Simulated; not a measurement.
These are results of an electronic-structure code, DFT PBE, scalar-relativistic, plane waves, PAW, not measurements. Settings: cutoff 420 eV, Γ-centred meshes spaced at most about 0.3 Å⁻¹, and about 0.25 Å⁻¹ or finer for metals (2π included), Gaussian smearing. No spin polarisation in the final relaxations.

Temperature and zero-point effects are left out. All come from trial cells, and lower structures may exist.

Task: Order these relaxed structures of LaAl by energy, lowest first, with the energy over the lowest of them.
A.

Space group Fd-3m:1 (No. 227). a = 7.451 Å, b = 7.451 Å, c = 7.451 Å, α = 90.00°, β = 90.00°, γ = 90.00°
| atom | site | symmetry | x | y | z |
| --- | --- | --- | --- | --- | --- |
| La | 8a | -43m | 0.2500 | 0.2500 | 0.2500 |
| Al | 8b | -43m | 0.2500 | 0.7500 | 0.2500 |

B.

Space group Fm-3m (No. 225). a = 6.407 Å, b = 6.407 Å, c = 6.407 Å, α = 90.00°, β = 90.00°, γ = 90.00°
```json
{"atom": "La", "site": "4a", "symmetry": "m-3m", "x": "0.0000", "y": "0.0000", "z": "0.0000"}
{"atom": "Al", "site": "4b", "symmetry": "m-3m", "x": "0.5000", "y": "0.0000", "z": "0.0000"}
```

Result: A (0 meV/atom), B (36 meV/atom). Forms: A NaTl (B32) type, Fd-3m; B rock salt type, Fm-3m. Counting all near atoms (those within 1.25 times the shortest distance at each site; a plus sign parts nearer from farther groups): A has La 8+6, Al 8+6; B has La 6, Al 6. Even the lowest lies +0.08 eV/atom against the elements.

A magnetic state wasn't ruled out in cells without spin, among them Fd-3m, Fm-3m. Cells relaxed within their symmetry can be saddle points. Some types were kept out of the candidates beforehand, so the set may lack a known form.

Of two of the runs behind this (PBE cell relaxation; inputs of 2 to 4 atoms), the shorter needed 11 s of wall time and the longer 25 s, on one thread of Intel Xeon Platinum 8488C (Sapphire Rapids). Launch command: `dft run input.yaml --threads 1 --pin off --max-ram 2048MiB --backend cpu --events-out ev --progress --plain --runs-dir out`. The hosts were shared with other jobs. The program was a development build.
